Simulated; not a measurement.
Method: DFT PBE, scalar-relativistic, plane waves, PAW. Settings: cutoff 420 eV, Γ-centred meshes spaced at most about 0.3 Å⁻¹, and about 0.25 Å⁻¹ or finer for metals (2π included), Gaussian smearing. No spin polarisation.

Temperature and zero-point effects are left out.

Compare these two cells of Pd3PtSe4, each relaxed at this level.

A. Space group P4_2/m (No. 84), tetragonal, a = 6.827 Å, c = 7.010 Å. Pd on a site of symmetry m has 4 Se at 2.48–2.50 Å; Pd on a site of symmetry 2/m has 4 Se at 2.46 Å; Pt is surrounded by 4 Se at 2.47 Å; Se is surrounded by 3 Pd at 2.46–2.50 Å and 1 Pt at 2.47 Å.

B. Space group Pmmm (No. 47), orthorhombic, a = 3.726 Å, b = 3.727 Å, c = 12.935 Å. Around Pd on a site of symmetry mm2 lie 4 Se at 2.47 Å; Pd on a site of symmetry mmm is surrounded by 4 Se at 2.47 Å; around Pt lie 4 Se at 2.46 Å; Se on its first site has 4 Pd at 2.47 Å; around Se on its second site lie 2 Pt at 2.46 Å and 2 Pd at 2.47 Å.

Question: Which form is favoured at zero pressure, and by what margin per atom?

Answer: A is lower, by 15 meV/atom. A has space group P4_2/m (No. 84), 20.4 Å³/atom and no gap on its mesh; B has space group Pmmm (No. 47), 22.5 Å³/atom and no gap. The denser one is the lower, and pressure would at first widen the difference. Both come from invented guesses.

For metals, differences of a few meV/atom aren't resolved. These runs have no spin–orbit coupling, which can matter for Pt. Cells relaxed within their symmetry can be saddle points.
